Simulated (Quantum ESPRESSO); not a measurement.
Crystal: PtS.

```
CELL_PARAMETERS angstrom
3.95576 0.00000 0.00000
-1.97788 3.42579 0.00000
0.00000 0.00000 5.51336
ATOMIC_POSITIONS crystal
Pt 0.00000 0.00000 0.00000
Pt 0.00000 0.00000 0.50000
S 0.33333 0.66667 0.25000
S 0.66667 0.33333 0.75000
```

The cell comes from a database or a generator and needn't be the stable form of this composition.

Base run:

```yaml
Program: Quantum ESPRESSO 7.5
Functional: PBEsol
Potentials_or_basis: PseudoDojo 0.4.1 SR PBEsol standard
Cutoff: 1143 eV
Density_cutoff: 4572 eV
k_mesh: 6 × 6 × 4
Occupations: gaussian, width 0.05 eV
Spin: collinear spin, antiferromagnetic start
Starting_moments: "[2.0, -2.0, 0.0, 0.0] μB"
Hubbard_terms: Pt d U = 3 eV
```

Its results: band gap on the k mesh none (metal or under the smearing width); pressure -17.5 GPa; net moment 0.00 μB per cell.

Q: The run is repeated on the same cell with these changes: hubbard terms from Pt d U = 3 eV to Pt d U = 8 eV. What comes out?

A: Band gap on the k mesh none (metal or under the smearing width); pressure -18.0 GPa; net moment 0.00 μB per cell.

Cost: two timed runs behind this (PBEsol+U single point; inputs of 4 atoms) took 5.5 min of wall time each, on 2 MPI ranks of Intel Xeon at 2.5 GHz (Skylake/Cascade Lake). The hosts were shared with other jobs.
